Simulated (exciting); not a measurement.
A run of exciting sodium is set up as follows.

The input input.xml:

```xml
<input>
  <title>PbI</title>
  <structure speciespath="./" tshift="false">
    <crystal scale="1">
      <basevect>7.803790044082 0.000000000000 0.000000000000</basevect>
      <basevect>-3.901895012592 6.758280414036 0.000000000000</basevect>
      <basevect>0.000000000000 0.000000000000 12.486259883952</basevect>
    </crystal>
    <species speciesfile="Pb.xml" rmt="2.3">
      <atom coord="0.333333330000 0.666666670000 0.500000000000"/>
    </species>
    <species speciesfile="I.xml" rmt="2.3">
      <atom coord="0.000000000000 0.000000000000 0.000000000000"/>
    </species>
  </structure>
  <groundstate do="fromscratch" ngridk="8 8 4" rgkmax="9" gmaxvr="14" lmaxapw="10" lmaxmat="10" lmaxvr="8" xctype="GGA_PBE" stype="Fermi Dirac" swidth="0.00183747" nempty="10" ValenceRelativity="iora*" epsengy="1e-05" epspot="1e-05" maxscl="60" tforce="true" outputlevel="normal"/>
</input>
```

Potentials or basis: all-electron LAPW+lo, shipped species files, valence relativity iora*.

Launch:

```sh
$ OMP_NUM_THREADS=1 exciting_smp
```

Task: What does it give for the band gap on the k mesh?

Result: None (metal or under the smearing width).

Caveat: an odd number of electrons without spin polarisation forces a metal; a magnetic or distorted state may lie lower. The run has no spin-orbit coupling, so splittings on I, Pb are missing.

The PBE single point behind this (2 atoms in its input) took 10 min on one thread of Arm Neoverse V1. The host was shared with other jobs, which can slow a run.
